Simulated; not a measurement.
## ReF₃ (ReO3-type structure)

Level of theory: DFT, PBE, scalar-relativistic, collinear spin; plane waves to 420 eV with PAW datasets, Γ-centred 10×10×10 mesh, 0.05 eV Gaussian smearing; PAW files: the program's generated set soft_2.

```
CELL_PARAMETERS angstrom
4.07274 0.00000 0.00000
0.00000 4.07274 0.00000
0.00000 0.00000 4.07274
ATOMIC_POSITIONS crystal
Re 0.00000 0.00000 0.00000
F 0.50000 0.00000 0.00000
F 0.00000 0.00000 0.50000
F 0.00000 0.50000 0.00000
```

The structure was built from a prototype; whether the compound forms in it isn't claimed. The ideal cubic cell shuts out tilts of the octahedra, which such structures often take.

Magnetic state: ferromagnetic, site spin moments Re 1.03; F 0.09 μB.

The cell has space group Pm-3m (read at 0.01 Å). In it the stress is 0.00, 0.00, 0.00, 0.00, 0.00, 0.00 GPa and the largest force component 0.000 eV/Å. Each change below starts from this cell, without further relaxation. Stress is in GPa, positive in compression, in the order xx, yy, zz, yz, xz, xy; energies are counted from the cell above and are free energies with the smearing's entropy, which match forces and stress in a metal.

Task: What happens when atom 3 (F) is moved by 0.02 Å along z?

Result: The energy changes by 3.4 meV per cell, and the force on it along the shift is -0.341 eV/Å (−F/u = 17.05 eV/Å²). Stress: 0.01, 0.01, 0.12, 0.00, 0.00, 0.00.
```tsv
atom	Fx (eV/Å)	Fy	Fz
Re1	0.000	0.000	0.327
F2	0.000	0.000	0.007
F3	0.000	0.000	-0.341
F4	0.000	0.000	0.007
```
In a harmonic crystal the energy would rise by −½F·u = ½ × 17.05 × 0.02² eV = 3.4 meV, which matches.

Task: What happens when atom 2 (F) is moved by 0.02 Å along y?

Result: The energy changes by 0.3 meV per cell, and the force on it along the shift is -0.0272 eV/Å (−F/u = 1.36 eV/Å²). Stress: 0.00, 0.00, 0.00, 0.00, 0.00, 0.00.
| atom | Fx (eV/Å) | Fy | Fz |
| --- | --- | --- | --- |
| Re1 | 0.000 | 0.022 | 0.000 |
| F2 | 0.000 | -0.027 | 0.000 |
| F3 | 0.000 | -0.002 | 0.000 |
| F4 | 0.000 | 0.007 | 0.000 |

Task: What stress follows from an engineering strain of 2 % in xz, atoms carried along?

Result: -0.01, -0.01, -0.01, 0.00, -0.10, 0.00 GPa; the energy changes by 0.4 meV per cell.
The change of the stress over the strain gives a clamped-atom stiffness of about 4.9 GPa for this component.

Task: A single strain component, atoms carried along, gave the stress 0.51, 0.51, 6.39, 0.00, 0.00, 0.00. Which component, and about how large?

Result: An engineering strain of -2 % in zz; the energy changes by 25.9 meV per cell.

Task: All atoms and the cell are disturbed at random:
```xyz
4
Lattice="4.0965 -0.0112 0.0048 -0.0112 4.0050 0.0165 0.0048 0.0165 4.0594" Properties=species:S:1:pos:R:3 pbc="T T T"
Re    0.0334   -0.0974   -0.0667
F     1.9916   -0.2712    0.0548
F     0.1297    0.1154    1.9136
F    -0.1096    2.2584    0.1386
```
Give the energy change, the stress and the forces.

Result: 1933.4 meV per cell; stress 3.26, 46.49, 3.65, -5.42, 0.04, 3.08 GPa. Spin moments: Re 0.63; F 0.06, 0.07, 0.13 μB.
| atom | Fx (eV/Å) | Fy | Fz |
| --- | --- | --- | --- |
| Re1 | -0.618 | 12.420 | -1.888 |
| F2 | 1.384 | 0.253 | -0.169 |
| F3 | -0.101 | -0.087 | 1.027 |
| F4 | -0.665 | -12.586 | 1.031 |

Task: All atoms and the cell are disturbed at random:
```
CELL_PARAMETERS angstrom
4.05697 -0.00181 -0.06478
-0.00181 3.99657 -0.03050
-0.06478 -0.03050 4.08324
ATOMIC_POSITIONS crystal
Re 0.00853 0.00585 0.98929
F 0.50491 0.00929 0.01004
F 0.99475 0.98087 0.50471
F 0.99180 0.50398 0.99596
```
Give the energy change, the stress and the forces.

Result: 79.1 meV per cell; stress 1.59, 5.91, 0.92, 0.29, 0.36, -0.03 GPa. Spin moments: Re 0.97; F 0.09, 0.08, 0.10 μB.
| atom | Fx (eV/Å) | Fy | Fz |
| --- | --- | --- | --- |
| Re1 | -0.457 | -0.273 | 1.188 |
| F2 | 0.270 | -0.010 | -0.112 |
| F3 | 0.104 | 0.128 | -1.048 |
| F4 | 0.083 | 0.155 | -0.028 |

No spin–orbit coupling, a notable omission for heavy elements. The program warned that the potential is rough where the density is thin (voids or gaps), so long spacings are poorly fixed. Site moments are of spin, integrated over atomic spheres. Compounds of this kind are often insulators, so the metal found may come from the functional, which lacks a U or exact exchange, or from the structure.

Run times: 7 timed runs behind this (inputs of 4 atoms) took 15 s to 2.1 min of wall time each (median 30 s), on 2 threads of Arm Neoverse V2. Launch command: `dft run input.yaml --threads 2 --pin off --max-ram 2662MiB --backend cpu --events-out ev --progress --plain --runs-dir out`. The hosts were shared with other jobs. The program was a development build.
